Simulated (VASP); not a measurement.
A run of VASP 6.6.1 is set up as follows.

File INCAR:

```
PREC     = Accurate       # precision mode
ENCUT    = 600            # plane-wave cutoff, eV
EDIFF    = 1E-6           # SCF threshold, eV
ISMEAR   = -1             # smearing method
SIGMA    = 0.05           # smearing width, eV
LREAL    = F              # projectors in reciprocal space
LASPH    = T              # aspherical terms in the spheres
NELM     = 60             # most SCF steps
ALGO     = Normal         # electronic algorithm
ISIF     = 3              # what is computed and relaxed
LWAVE    = F              # write WAVECAR
LCHARG   = F              # write CHGCAR
GGA      = RE             # functional
IBRION   = 2              # ionic algorithm
NSW      = 40             # ionic steps
EDIFFG   = -0.01          # ionic threshold
```

KPOINTS

```
regular mesh
0
Gamma
  9 9 7
```

Contents of POSCAR:

```
TiO
1.0
    3.0093900000      0.0000000000      0.0000000000
    0.0000000000      3.0093900000      0.0000000000
    0.0000000000      0.0000000000      3.6804200000
Ti O
1 1
Direct
    0.0000000000      0.0000000000      0.0000000000
    0.0000000000      0.0000000000      0.5000000000
```

Potentials or basis: VASP PAW PBE potentials, release 64 (Ti_sv, O).

Run with:

```sh
$ cat potpaw_PBE.64/Ti_sv/POTCAR potpaw_PBE.64/O/POTCAR > POTCAR
$ mpirun -np 1 vasp_std > vasp.out
```

What does it give for the relaxed volume?

17.22 Å³/atom.

Predict the band gap on the k mesh.

none (metal or under the smearing width).

Final structure:
```
CELL_PARAMETERS angstrom
3.05179 0.00000 0.00000
0.00000 3.05179 0.00000
0.00000 0.00000 3.69800
ATOMIC_POSITIONS crystal
Ti 0.00000 0.00000 0.00000
O 0.00000 0.00000 0.50000
```

Caveat: the PAW data sets were made with another functional, which shifts forces and pressure a little; semilocal functionals often make such compounds metallic where correlation or magnetic order opens a gap, which also shifts bond lengths.

The revPBE cell relaxation behind this (2 atoms in its input) needed 60 s of wall time on one MPI rank of Intel Xeon 6975P-C (Granite Rapids). The host was shared with other jobs.
